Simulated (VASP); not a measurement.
# Ir (Im-3m) in VASP: a series of runs, part 2 of 2

VASP 6.6.1. The steps go on from the part before.

### 4 Single point, RPBE

This run uses another cell than the first one, of 14.04 Å³/atom, 0.920 times its volume.

The input, INCAR:

```
SYSTEM = Ir
ALGO = Normal ; EDIFF = 1E-7
ENCUT = 520 ; GGA = RP
ISIF = 2 ; ISMEAR = -1
LASPH = .TRUE. ; LCHARG = .FALSE.
LREAL = .FALSE. ; LWAVE = .FALSE.
NBANDS = 10 ; NELM = 80
PREC = Accurate ; SIGMA = 0.1
```

The input, KPOINTS:

```
k-points
0
G
  16 16 16
  0 0 0
```

The input, POSCAR:

```
Ir
1.0
   -1.5197893370      1.5197893370      1.5197893370
    1.5197893370     -1.5197893370      1.5197893370
    1.5197893370      1.5197893370     -1.5197893370
Ir
1
Direct
    0.0000000000      0.0000000000      0.0000000000
```

Potentials or basis: VASP PAW PBE potentials, release 64 (Ir).

Launch:

```sh
cat potpaw_PBE.64/Ir/POTCAR > POTCAR
mpirun -np 1 vasp_std > vasp.out
```

OUTCAR:

```text
SYSTEM = Ir
   EDIFF = 1E-7
   ENCUT = 520
   GGA = RP
   ISIF = 2
   ISMEAR = -1
   LASPH = .TRUE.
   LREAL = .FALSE.
   NELM = 80
   PREC = Accurate

 ion  position               nearest neighbor table
   1  0.000  0.000  0.000-

  LATTYP: Found a body centered cubic cell.
 ALAT       =     3.0395786740

  Lattice vectors:

 A1 = (  -1.5197893370,   1.5197893370,   1.5197893370)
 A2 = (   1.5197893370,  -1.5197893370,   1.5197893370)
[... 491 lines left out ...]
     10      32.1623      0.00000

 [... further k-points ...]

------------------------ aborting loop because EDIFF is reached ----------------------------------------

  FORCE on cell =-STRESS in cart. coord.  units (eV):
  Direction    XX          YY          ZZ          XY          YZ          ZX
  --------------------------------------------------------------------------------------
  -------------------------------------------------------------------------------------
  Total        2.6877370      2.6877370      2.6877370     -0.0000000     -0.0000000      0.0000000
  in kB      306.6812156    306.6812156    306.6812156     -0.0000000     -0.0000000      0.0000000
  external PRESSURE =     306.6812156 kB  Pullay stress =       0.0000000 kB

 VOLUME and BASIS-vectors are now :
 -----------------------------------------------------------------------------
  energy-cutoff  :      520.00
  volume of cell :       14.04
      direct lattice vectors                 reciprocal lattice vectors
    -1.519789337  1.519789337  1.519789337     0.000000000  0.328992965  0.328992965
     1.519789337 -1.519789337  1.519789337     0.328992965  0.000000000  0.328992965
     1.519789337  1.519789337 -1.519789337     0.328992965  0.328992965  0.000000000

 POSITION                                       TOTAL-FORCE (eV/Angst)
 -----------------------------------------------------------------------------------
      0.00000      0.00000      0.00000         0.000000      0.000000      0.000000
 -----------------------------------------------------------------------------------
    total drift:                                0.000000     -0.000000      0.000000

  FREE ENERGIE OF THE ION-ELECTRON SYSTEM (eV)
  ---------------------------------------------------
  free  energy   TOTEN  =        -7.5024226952 eV

  energy  without entropy=       -7.4309513236  energy(sigma->0) =       -7.46668701
```

OSZICAR:

```text
N       E                     dE             d eps       ncg     rms          rms(c)
DAV:   1     0.486100971122E+02    0.48610E+02   -0.43898E+03  2932   0.822E+02
DAV:   2    -0.697128769546E+01   -0.55581E+02   -0.52851E+02  3006   0.195E+02
DAV:   3    -0.790092223399E+01   -0.92963E+00   -0.92417E+00  3306   0.304E+01
DAV:   4    -0.790938174856E+01   -0.84595E-02   -0.84575E-02  3296   0.274E+00
DAV:   5    -0.790955065038E+01   -0.16890E-03   -0.16890E-03  3406   0.375E-01    0.165E+01
DAV:   6    -0.758008581480E+01    0.32946E+00   -0.53019E-01  3228   0.897E+00    0.780E+00
DAV:   7    -0.750722334895E+01    0.72862E-01   -0.22430E-01  3366   0.534E+00    0.171E+00
DAV:   8    -0.750462493225E+01    0.25984E-02   -0.13354E-02  3208   0.169E+00    0.125E+00
DAV:   9    -0.750241375672E+01    0.22112E-02   -0.14986E-03  3190   0.571E-01    0.166E-02
DAV:  10    -0.750242023150E+01   -0.64748E-05   -0.60234E-06  3432   0.215E-02    0.112E-02
DAV:  11    -0.750242268848E+01   -0.24570E-05   -0.94698E-07  3232   0.104E-02    0.968E-04
DAV:  12    -0.750242269516E+01   -0.66727E-08   -0.75048E-09  1808   0.775E-04
   1 F= -.75024227E+01 E0= -.74666870E+01  d E =-.714714E-01
```

stdout:

```text
POSCAR found type information on POSCAR Ir
 POSCAR found :  1 types and       1 ions
 scaLAPACK will be used
 -----------------------------------------------------------------------------
|                                                                             |
|                                                                             |
|     You enforced a specific xc type in the INCAR file but a different       |
|     I HOPE YOU KNOW WHAT YOU ARE DOING!                                     |
|                                                                             |
 -----------------------------------------------------------------------------

 LDA part: xc-table for (Slater+PW92), standard interpolation
 POSCAR, INCAR and KPOINTS ok, starting setup
 FFT: planning ... GRIDC
 FFT: planning ... GRID_SOFT
 FFT: planning ... GRID
 WAVECAR not read
 entering main loop
```

Wall time 9.5 s (1 thread of Intel Xeon Platinum 8488C (Sapphire Rapids), shared host); peak memory 0.14 GiB.

Results:

```
Free energy            : -7.5024 eV
Pressure               : 30.7 GPa
Band gap on the k mesh : none (metal or under the smearing width)
```

Levels at points of the mesh, in eV from the Fermi level:
```
           k point  band 1  band 2  band 3  band 4  band 5  band 6  band 7  band 8
(0.00, 0.00, 0.00)  -10.91   -3.76   -3.76   -3.76   -0.58   -0.58   16.94   16.94
(0.50, 0.00, 0.00)   -7.82   -5.69   -0.74   -0.11   -0.03    2.41    8.43   13.08
(0.50, 0.50, 0.50)   -7.40   -7.40    1.65    1.65    1.65    8.09    8.09    8.09
```

Caveat: the pressure on the cell as given is tens of GPa; the PAW data sets were made with another functional, which shifts forces and pressure a little. Spin-orbit coupling is left out, which matters for the levels of Ir.

### 5 Overview

```csv
cell,k mesh,gap on the mesh (eV),pressure (GPa)
"Im-3m, 15.26 Å³/atom",23 × 23 × 23,none,0.5
"Im-3m, 15.87 Å³/atom",16 × 16 × 16,none,-10.0
"Im-3m, 14.04 Å³/atom",16 × 16 × 16,none,30.7
```

Alike in all rows: task single point; level RPBE; potentials or basis VASP PAW PBE potentials, release 64 (Ir); no spin polarisation; cutoff (eV) 520; smearing fermi-dirac 0.1 eV.

Every run on the cell as given and a fine mesh finds a metal.

Caveats: the PAW data sets were made with another functional, which shifts forces and pressure a little; the pressure on the cell as given is tens of GPa (some runs).

Total energies depend on the potentials used, so only differences within one code and one set of settings carry meaning.
